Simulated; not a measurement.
Zincblende CaO at its r2SCAN geometry, run at 2 levels of theory. Values at 0 K without nuclear motion; spin polarisation is off, and the phase may be a hypothetical one.

The LDA input:
```yaml
crystal:
  lattice:
    - [0.0, 2.606731739, 2.606731739]
    - [2.606731739, 0.0, 2.606731739]
    - [2.606731739, 2.606731739, 0.0]
  atoms:
    - { symbol: Ca, position: [0.0, 0.0, 0.0] }
    - { symbol: O, position: [0.25, 0.25, 0.25] }
kpoints:
  mp_grid: { grid: [8, 8, 8] }
  band_path:
    path:
      - [0.0, 0.0, 0.0]
      - [-0.5, -0.5, 0.0]
      - [-0.375, -0.375, 0.25]
      - [-0.375, 0.0, 0.375]
      - [0.0, 0.0, 0.5]
      - [-0.5, -0.25, 0.25]
      - [0.25, -0.5, -0.25]
    npoints: 1
hamiltonian:
  xc: lda
scf:
  occupations: { method: fixed }
  n_extra_bands: 4
output:
  forces: true
  stress: true
  eigenvalues: true
```

Main results, then, where recorded, the levels near the gap in eV from the Fermi energy (columns number the bands from 0), one row a point of the path (Γ, X, U, K, L, W, W):
```
Crystal: 2 atoms, lattice volume = 35.426 Å³
Symmetry: 24 space group operations
Space group: F-43m (ITA 216)
```
```
Basis set: ecut = 420 eV, 701 PW (Γ)
Bands: 12, of which v1, the nominal top of the filled ones, is band 8 counted from 1 (7 counted from 0)
k-points: 29 of 512 (time reversal used)
Free energy (F): -2331.081482 eV
Fermi energy:    4.254314 eV
--- Stress (GPa, compression-positive) ---
       -4.521528       0.000000       0.000000
        0.000000      -4.521528       0.000000
        0.000000       0.000000      -4.521528
  P = ⅓ Tr σ = -4.5215 GPa (-45.215 kbar)
```
```tsv
band_4	band_5	band_6	band_7	band_8	band_9	band_10
-14.461	-0.637	-0.637	-0.637	3.139	7.910	7.910
-13.593	-1.474	-0.002	-0.002	4.747	6.515	8.976
-13.598	-1.102	-0.289	-0.107	4.837	6.619	8.108
-13.598	-1.102	-0.289	-0.107	4.837	6.619	8.108
-13.796	-1.032	-0.373	-0.373	5.984	7.787	7.787
-13.577	-0.868	-0.588	0.000	4.780	6.326	8.483
-13.577	-0.868	-0.588	0.000	4.780	6.326	8.483
```

With LDA the valence top lies at W and the conduction bottom at Γ, 3.14 eV higher; the smallest vertical gap, at Γ, is 3.78 eV.

Question: In the first input these blocks are replaced (the band path and keys that only write files left aside):
```yaml
kpoints:
  mp_grid: { grid: [6, 6, 6] }
hamiltonian:
  xc: hse06
```
What comes out?

Answer:
```
Basis set: ecut = 420 eV, 701 PW (Γ)
Bands: 12, of which v1, the nominal top of the filled ones, is band 8 counted from 1 (7 counted from 0)
k-points: 16 of 216 (time reversal used)
Exchange kernel: α = 0.2500, screened, ω = 0.2079 Å⁻¹, Wigner–Seitz truncation, v(0) = 1046.0272 eV·Å³, q-mesh 6×6×6
hybrid outer 1: dexx = +8.223e-3 eV, tail = 1.59e-5 eV
hybrid outer 2: dexx = +2.108e-7 eV, tail = 4.49e-9 eV, Δε = 1.84e-3 eV
Free energy (F): -2387.881443 eV
Fermi energy:    3.606904 eV
--- Stress (GPa, compression-positive) ---
        0.054954       0.000000       0.000000
        0.000000       0.054954       0.000000
        0.000000       0.000000       0.054954
  P = ⅓ Tr σ = 0.0550 GPa (0.550 kbar)
```
```tsv
band_4	band_5	band_6	band_7	band_8	band_9	band_10
-16.219	-0.617	-0.617	-0.617	4.728	10.108	10.108
-15.207	-1.478	0.000	0.000	6.524	8.440	11.307
-15.214	-1.104	-0.297	-0.099	6.642	8.550	10.296
-15.214	-1.104	-0.297	-0.099	6.642	8.550	10.296
-15.440	-1.046	-0.351	-0.351	7.855	9.803	9.923
-15.191	-0.870	-0.595	-0.001	6.584	8.255	10.739
-15.191	-0.870	-0.595	-0.001	6.584	8.255	10.739
```
HSE06 gives an indirect gap of 4.73 eV, from X to Γ; the least direct gap is 5.35 eV at Γ. The mean stress, +0.1 GPa, is small, and the program warns that its thresholds are loose for a hybrid's stress.

The hybrids run on coarser meshes, which limits their stresses and small splittings of levels.

Totals of different functionals can't be compared.

Run times: 5 timed runs behind this (inputs of 2 atoms) took 1.1 to 25 s of wall time each (median 4.4 s), on 2 threads of Arm Neoverse V1. Among them: LDA single point, 1.1 s; r2SCAN relaxation, 4.8 s; HSE06 single point, 25 s. Launch command: `dft run input.yaml --threads 2 --pin off --max-ram 2211MiB --backend cpu --events-out ev --progress --plain --runs-dir out`. The times give a sense of scale, and aren't a controlled comparison. The hosts were shared, so the times are rough. The program was a development build.
